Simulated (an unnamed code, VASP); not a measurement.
# Co in VASP and in the unnamed code

INCAR

```
PREC = Accurate
ENCUT = 520
EDIFF = 1E-6
ISMEAR = -1
SIGMA = 0.1
LREAL = F
LASPH = T
NELM = 60
ALGO = Normal
ISIF = 2
LWAVE = F
LCHARG = T
GGA = CA
LELF = T
LVHAR = T
NBANDS = 16
```

The input KPOINTS:

```
Automatic mesh
0
Gamma
  13 13 13
```

File POSCAR:

```
Co
1.0
    0.0000000000      2.2969432808      2.2969432808
    2.2969432808      0.0000000000      2.2969432808
    2.2969432808      2.2969432808      0.0000000000
Co
2
Direct
    0.1250000000      0.1250000000      0.1250000000
    0.8750000000      0.8750000000      0.8750000000
```

Input for the unnamed code:

```yaml
crystal:
  lattice:
    - [0.0, 2.2969432808, 2.2969432808]
    - [2.2969432808, 0.0, 2.2969432808]
    - [2.2969432808, 2.2969432808, 0.0]
  atoms:
    - { symbol: Co, position: [0.125, 0.125, 0.125] }
    - { symbol: Co, position: [0.875, 0.875, 0.875] }
hamiltonian:
  xc: lda
  pseudopotentials:
    kind: paw
    paw:
      Co: "pseudopotentials/Co.paw"
basis:
  ecutwfc: 420
  fft_grid_basis: typed
kpoints:
  mp_grid: { grid: [13, 13, 13], shift: [0, 0, 0] }
magnetization:
  spin_polarized: false
scf:
  occupations: { method: fermi_dirac, width: 0.1 }
  lower_state_search: "off"
output:
  stress: true
```

Alike in both runs: task single point; functional LDA; k mesh 13 × 13 × 13; occupations fermi-dirac, width 0.1 eV; no spin polarisation.

|  | VASP | unnamed code |
| --- | --- | --- |
| version | VASP 6.6.1 | unnamed code |
| potentials or method | VASP PAW LDA potentials, release 64 (Co) | plane waves (420 eV) with PAW, scalar-relativistic |
| plane-wave cutoff (eV) | 520 | 420 |
| valence electrons in the cell | 18 | 34 |

VASP gave:

```
pressure (GPa) : 24.2
```

Task: Which values does the unnamed code return?

Result: Pressure (GPa): 28.3.

The two sets of potentials don't hold the same shells in valence. The unnamed code warned: «pseudo_functional_mismatch».

Caveats: so large a pressure means that the cell lies far from this level's equilibrium, or that cutoff or potentials fall short (VASP); the run has no spin polarisation. Spin polarisation is off, so any magnetic state and its effect on volume and gap are missing.

How long it took:

|  | VASP | unnamed code |
| --- | --- | --- |
| wall time | not given | 1.1 s |
| run on | 1 core | 2 threads |
| processor | AMD EPYC 7R43 (Zen 3) | Arm Neoverse V2 |
| launch command | `mpirun -np 1 vasp_std > vasp.out` | `dft run input.yaml --threads 2 --pin off --max-ram 5120MiB --backend cpu --events-out ev --progress --plain --runs-dir out` |

Each run was timed once on a host shared with other jobs, which can slow it. A time includes anything else that the run computed. The unnamed code was a development build. These times show the scale of the cost.
